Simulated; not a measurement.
Level of theory: DFT PBE, scalar-relativistic, plane waves, PAW. All cells share a 420 eV cutoff and Γ-centred k meshes spaced at most about 0.3 Å⁻¹ (about 0.25 or finer for metals, 2π included). No spin polarisation.

Temperature and zero-point effects are left out.

Task: Which of these relaxed structures of TaTi4 is the lowest in energy?
A.

```cif
data_structure
_symmetry_space_group_name_H-M 'R-3m:H'
_symmetry_Int_Tables_number 166
_cell_length_a 4.6191
_cell_length_b 4.6191
_cell_length_c 14.1062
_cell_angle_alpha 90.000
_cell_angle_beta 90.000
_cell_angle_gamma 120.000
_cell_volume 260.64
loop_
_atom_site_label
_atom_site_type_symbol
_atom_site_symmetry_multiplicity
_atom_site_Wyckoff_symbol
_atom_site_fract_x
_atom_site_fract_y
_atom_site_fract_z
_atom_site_occupancy
Ti1 Ti 6 c 0.33333 0.66667 0.06516 1
Ti2 Ti 6 c 0.00000 0.00000 0.20115 1
Ta1 Ta 3 a 0.00000 0.00000 0.00000 1
```

B.

```cif
data_structure
_symmetry_space_group_name_H-M 'P6_3/mmc'
_symmetry_Int_Tables_number 194
_cell_length_a 2.9298
_cell_length_b 2.9298
_cell_length_c 23.7408
_cell_angle_alpha 90.000
_cell_angle_beta 90.000
_cell_angle_gamma 120.000
_cell_volume 176.48
loop_
_atom_site_label
_atom_site_type_symbol
_atom_site_symmetry_multiplicity
_atom_site_Wyckoff_symbol
_atom_site_fract_x
_atom_site_fract_y
_atom_site_fract_z
_atom_site_occupancy
Ti1 Ti 4 f 0.33333 0.66667 0.04964 1
Ti2 Ti 4 f 0.66667 0.33333 0.14720 1
Ta1 Ta 2 c 0.33333 0.66667 0.25000 1
```

C.

```cif
data_structure
_symmetry_space_group_name_H-M 'Pm-3m'
_symmetry_Int_Tables_number 221
_cell_length_a 4.5300
_cell_length_b 4.5300
_cell_length_c 4.5300
_cell_angle_alpha 90.000
_cell_angle_beta 90.000
_cell_angle_gamma 90.000
_cell_volume 92.96
loop_
_atom_site_label
_atom_site_type_symbol
_atom_site_symmetry_multiplicity
_atom_site_Wyckoff_symbol
_atom_site_fract_x
_atom_site_fract_y
_atom_site_fract_z
_atom_site_occupancy
Ti1 Ti 3 c 0.00000 0.50000 0.50000 1
Ti2 Ti 1 b 0.50000 0.50000 0.50000 1
Ta1 Ta 1 a 0.00000 0.00000 0.00000 1
```

Result: B. The next of these, A, lies 38 meV/atom higher. Forms: B P6_3/mmc; A R-3m; C Pm-3m. Counting all near atoms (those within 1.25 times the shortest distance at each site; a plus sign parts nearer from farther groups; a slash parts the counts of unlike sites): B has Ta 12, Ti 12; A has Ta 8+6, Ti 8+6; C has Ta 12+8, Ti 2/6. All come from invented guesses. Even the lowest of the cells shown lies +0.06 eV/atom against the elements.

Spin–orbit coupling, which can matter for Ta, is left out. Cells relaxed within their symmetry can be saddle points. Some candidate types were left out of the draw beforehand, so a known form may be missing.
